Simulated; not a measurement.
## LuSb in the WC-type structure

Method: PBE, scalar-relativistic; no spin polarisation; PAW, 420 eV, Γ-centred 10×10×8 mesh, 0.05 eV Gaussian smearing; PAW files: the program's generated set soft_2.

```yaml
crystal:
  lattice:
    - [4.20586, 0.00000, 0.00000]
    - [-2.10293, 3.64238, 0.00000]
    - [0.00000, 0.00000, 3.82324]
  atoms:
    - { symbol: Lu, position: [0.00000, 0.00000, 0.00000] }
    - { symbol: Sb, position: [0.66667, 0.33333, 0.50000] }
```

This is a trial structure: such lanthanide and actinide compounds mostly take the rock-salt structure.

Problem. Which orbitals carry the states at the Fermi level, and how many states are there?

Solution. Within 0.1 eV of it: Lu 5d 70 %, Sb 5p 17 %, Lu 6s 12 % (shares among the projected shells; no valence p shell of Lu is among them). Semilocal functionals place a filled 4f shell too near the Fermi level, by some eV. The Fermi level sits on a steep edge: the density of states is 0.2, 0.1 and 0.6 states/eV per cell at −0.1, 0 and +0.1 eV.

Density of states (tetrahedra, averaged over 0.4 eV; states/eV per cell of 2 atoms; energy in eV from the Fermi level):

| E (eV) | DOS |
| --- | --- |
| -5.65 | 31.5 |
| -5.25 | 3.5 |
| -4.85 | 0.1 |
| -4.45 | 0.5 |
| -4.05 | 1.1 |
| -3.65 | 1.7 |
| -3.25 | 1.0 |
| -2.85 | 1.3 |
| -2.45 | 1.2 |
| -2.05 | 1.3 |
| -1.65 | 1.9 |
| -1.25 | 2.0 |
| -0.85 | 1.9 |
| -0.45 | 0.9 |
| -0.05 | 0.3 |
| 0.35 | 1.8 |
| 0.75 | 2.1 |
| 1.15 | 0.7 |
| 1.55 | 0.3 |
| 1.95 | 0.6 |
| 2.35 | 1.7 |
| 2.75 | 2.8 |
| 3.15 | 3.3 |
| 3.55 | 2.7 |
| 3.95 | 2.8 |
| 4.35 | 2.2 |
| 4.75 | 2.7 |
| 5.15 | 1.6 |

Formal charges Lu³⁺, Sb³⁻ balance and leave closed shells on every ion, yet the run finds no gap: the anions' valence bands overlap the cations' empty bands by 0.2 eV on the mesh. Semilocal functionals make gaps too small, by up to about 1 eV in such compounds, so the real crystal may have a narrow gap or be a semimetal.

Spin–orbit coupling, which matters for such heavy elements, is left out.

Timing: the PBE single point behind this (2 atoms in its input) took 30 s (wall time) on 2 threads of Arm Neoverse V2, with a peak memory of 0.48 GiB. The command was `dft run input.yaml --threads 2 --pin off --max-ram 2662MiB --backend cpu --events-out ev --progress --plain --runs-dir out`. The host was shared, so the time is rough. The program was a development build.
